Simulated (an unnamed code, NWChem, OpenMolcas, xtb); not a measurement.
# A small benchmark: dipole moment

6 molecules of light elements (H to F); the dipole moment in D, computed less measured. Shapes, held fixed at every level: PBE0-D4/def2-TZVP. No vibrational averaging. Dipoles are compared by magnitude; molecules under 1 D, whose direction can flip, are left out. Programs: unnamed code, NWChem 7.3.0, OpenMolcas 26.06, xtb 6.7.1. Measured values: NIST CCCBDB.

Levels: A = GFN2-xTB; B = HF/def2-SVP; C = B3LYP/6-31G* (Cartesian functions); D = B3LYP-D4/def2-TZVPP.

| molecule | measured | A | B | C | D |
| --- | --- | --- | --- | --- | --- |
| C2H2O (ethenone) | 1.42 | +0.47 | +0.26 | -0.01 | +0.03 |
| CH3F (SMILES CF) | 1.85 | +0.46 | +0.29 | -0.16 | -0.05 |
| CHF3 (trifluoromethane) | 1.65 | +0.48 | +0.25 | -0.26 | -0.08 |
| CH5N (methylamine) | 1.31 | +0.15 | +0.13 | +0.10 | -0.01 |
| C3H5N (propanenitrile) | 4.02 | -0.19 | +0.12 | -0.14 | +0.08 |
| C2H7N (dimethylamine) | 1.03 | +0.12 | +0.06 | -0.04 | -0.10 |

(1) Sum up the errors.

Results:

(1) 
```csv
level,kind,mean error,mean absolute error,worst case
GFN2-xTB,semi-empirical,+0.248,0.312,CHF3
HF/def2-SVP,Hartree–Fock,+0.185,0.185,CH3F
B3LYP/6-31G* (Cartesian functions),global hybrid,-0.085,0.118,CHF3
B3LYP-D4/def2-TZVPP,global hybrid,-0.022,0.058,C2H7N
```

On this set B3LYP-D4/def2-TZVPP has the smallest mean absolute error and GFN2-xTB the largest. GFN2-xTB is too high in 5 of 6; HF/def2-SVP is too high in 6 of 6; B3LYP/6-31G* (Cartesian functions) is too low in 5 of 6. The levels differ in basis as well as in method. The set is small.

Cost: PBE0-D4/def2-TZVP vibrational analysis in the unnamed code (6 runs, 5 to 10 atoms), 7.5 to 67 s each on 2 to 4 threads. Each time covers all that its run computed. Some hosts were shared with other jobs. The unnamed code was a development build.
